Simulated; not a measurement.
**LiH3O2: a short molecular-dynamics run**

Aim: set LiH3O2 (a distorted structure, 12 atoms, not relaxed) in motion for 40 steps of 0.5 fs at constant energy, with velocities drawn for 1200 K, and see how temperature, energy and positions respond.

All numbers below are computed with an electronic-structure code (DFT PBE, plane waves, PAW, scalar-relativistic, no spin polarisation).

The cell holds 12 atoms (H6Li2O4): a = 5.510 Å, b = 5.510 Å, c = 3.135 Å, α = 76.21°, β = 78.79°, γ = 98.60°.

Coordinates:

```xyz
12
Lattice="3.5929 4.1766 0.0784 3.5934 -4.1771 -0.0485 1.0524 -0.0459 -2.9528" Properties=species:S:1:pos:R:3 pbc="T T T"
Li    4.1926   -1.3986   -1.4372
Li    4.1658    1.2194   -1.4708
O     2.6616   -0.0024   -1.7434
O     5.6091   -0.0475   -1.0706
O     4.6359   -2.4677   -2.9700
O     4.6455    2.3696   -2.8683
H     2.3292   -0.0939   -0.9795
H     6.0279    0.0161   -1.9325
H     5.4186   -3.1464   -2.5884
H     2.8942   -3.0263   -0.4006
H     2.9481    2.9590   -0.3973
H     5.1978    3.0850   -2.4519
```

The structure above is the start of the run; the results belong to its end.

| quantity | value |
| --- | --- |
| length | 40 steps of 0.5 fs |
| temperature, first and last step | 1200 and 498 K |
| temperature, second half | mean 755 K, from 498 to 1081 K |
| potential energy, second half | +52 meV/atom from the start |
| largest change of the total energy | 2.18 meV/atom |
| mean square displacement, second half | H 0.101, Li 0.083, O 0.042 Å² |

What this shows: The temperature starts at 1200 K and averages 755 K in the second half, where it ranges from 498 to 1081 K. The total energy strays from its start by at most 2.18 meV/atom, 1.9 % of the mean kinetic energy, which is good for a step of 0.5 fs. Bonds change: the first event comes at 15.5 fs (O3–H9 forms). No atom gets farther than 0.50 Å from its start, with the drift of the whole removed, against a typical distance of 1.8 Å between sites at the start. A run of 20 fs with 12 atoms shows the motion but fixes no equilibrium value. The nuclei move classically, without zero-point motion, which matters most for hydrogen.

Which input would start the first run of this session?

The input that was used; it is not the only one that fits:

input.yaml reads:

```yaml
crystal:
  lattice:
    - [3.592886, 4.176625, 0.078395]
    - [3.593408, -4.177091, -0.04853]
    - [1.052356, -0.04592, -2.95282]
  atoms:
    - { symbol: Li, position: [0.347666, 0.677134, 0.484831] }
    - { symbol: Li, position: [0.653869, 0.356263, 0.509604] }
    - { symbol: O, position: [0.286475, 0.280484, 0.593401] }
    - { symbol: O, position: [0.722769, 0.729997, 0.369763] }
    - { symbol: O, position: [0.208983, 0.788759, 0.998409] }
    - { symbol: O, position: [0.790765, 0.212527, 0.988887] }
    - { symbol: H, position: [0.2658, 0.284572, 0.334104] }
    - { symbol: H, position: [0.74744, 0.73622, 0.662193] }
    - { symbol: H, position: [0.255198, 0.998886, 0.866937] }
    - { symbol: H, position: [0.022977, 0.746118, 0.124022] }
    - { symbol: H, position: [0.742834, 0.032666, 0.153745] }
    - { symbol: H, position: [0.972505, 0.224471, 0.852472] }
kpoints:
  mp_grid: { grid: [3, 3, 5] }
magnetization:
  spin_polarized: false
scf:
  occupations: { method: cold, width: 0.15 }
hamiltonian:
  pseudopotentials: { kind: paw }
  xc: pbe
basis:
  ecutwfc: 420
md:
  timestep: 0.5
  n_steps: 40
  ensemble: nve
  temperature: 1200.0
  initial_velocities: maxwell_boltzmann
  seed: 156502
```

Run with:

```sh
dft run input.yaml --threads 2 --pin off --max-ram 2560MiB --backend cpu --events-out ev --progress --plain --runs-dir out
```

Cost: the run behind this (12 atoms in its input) needed 2.2 min on 2 threads (processor not recorded). The program was a development build.
